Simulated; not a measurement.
Level of theory: DFT PBE, scalar-relativistic, plane waves, PAW. Cutoff 420 eV, Γ-centred meshes of about 0.25 Å⁻¹ or finer for metals and 0.3 Å⁻¹ for insulators (2π included), Gaussian smearing. No spin polarisation.

Temperature and zero-point effects are left out.

Two forms of SrZr₅O were relaxed alike.

A.

```cif
data_structure
_symmetry_space_group_name_H-M 'Cmmm'
_symmetry_Int_Tables_number 65
_cell_length_a 5.1174
_cell_length_b 9.0944
_cell_length_c 6.6122
_cell_angle_alpha 90.000
_cell_angle_beta 90.000
_cell_angle_gamma 90.000
_cell_volume 307.73
loop_
_atom_site_label
_atom_site_type_symbol
_atom_site_symmetry_multiplicity
_atom_site_Wyckoff_symbol
_atom_site_fract_x
_atom_site_fract_y
_atom_site_fract_z
_atom_site_occupancy
Sr1 Sr 2 b 0.50000 0.00000 0.00000 1
Zr1 Zr 8 n 0.50000 0.33856 0.73912 1
Zr2 Zr 2 c 0.50000 0.00000 0.50000 1
O1 O 2 a 0.00000 0.00000 0.00000 1
```

B.

```cif
data_structure
_symmetry_space_group_name_H-M 'P4/nmm:1'
_symmetry_Int_Tables_number 129
_cell_length_a 3.7774
_cell_length_b 3.7774
_cell_length_c 21.3600
_cell_angle_alpha 90.000
_cell_angle_beta 90.000
_cell_angle_gamma 90.000
_cell_volume 304.78
loop_
_atom_site_label
_atom_site_type_symbol
_atom_site_symmetry_multiplicity
_atom_site_Wyckoff_symbol
_atom_site_fract_x
_atom_site_fract_y
_atom_site_fract_z
_atom_site_occupancy
Sr1 Sr 2 c 0.00000 0.50000 0.05953 1
Zr1 Zr 2 c 0.00000 0.50000 0.53726 1
Zr2 Zr 2 c 0.50000 0.00000 0.16521 1
Zr3 Zr 2 c 0.00000 0.50000 0.24050 1
Zr4 Zr 2 c 0.00000 0.50000 0.68590 1
Zr5 Zr 2 c 0.50000 0.00000 0.61286 1
O1 O 2 c 0.50000 0.00000 0.06282 1
```

Question: Which form is favoured at zero pressure, and by what margin per atom?

Answer: B is lower, by 122 meV/atom. A has space group Cmmm (No. 65), 22.0 Å³/atom and no gap on its mesh; B has space group P4/nmm (No. 129), 21.8 Å³/atom and no gap. In A, around Sr lie 2 O at 2.56 Å and 14 Zr at 3.31–3.53 Å; Zr on a site of symmetry m is surrounded by 1 O at 2.27 Å, 4 Zr at 2.94–3.16 Å, 4 Zr at 3.35–3.46 Å and 3 Sr at 3.42–3.53 Å; around O lie 4 Zr at 2.27 Å and 2 Sr at 2.56 Å; 1 more site not described. In B, Sr is surrounded by 5 O at 2.61–2.67 Å, 4 Zr at 3.50 Å, 8 Sr at 3.69–3.78 Å and 1 Zr at 3.87 Å; Zr on its first site is surrounded by 10 Zr at 3.11–3.21 Å and 4 Zr at 3.78 Å; around O lie 1 Zr at 2.19 Å and 5 Sr at 2.61–2.67 Å; 4 more sites not described. Both come from trial cells of a structure search.

Trial moments fell under 0.15 μB along the way in Cmmm and P4/nmm; another start might hold them. With atoms moved at random, B came back. A had no clear such test and can be a saddle point.

Wall times with 7 to 14 atoms in the input, where recorded: PBE single point (2 runs), 61 s to 2.2 min each; PBE cell relaxation (2 runs), 5 to 21 min each. They ran on one thread of Intel Xeon at 2.5 GHz (Skylake/Cascade Lake). Launch command: `dft run input.yaml --threads 1 --pin off --max-ram 2560MiB --backend cpu --events-out ev --progress --plain --runs-dir out`. This isn't a like-for-like benchmark. The hosts were shared with other jobs. The program was a development build.
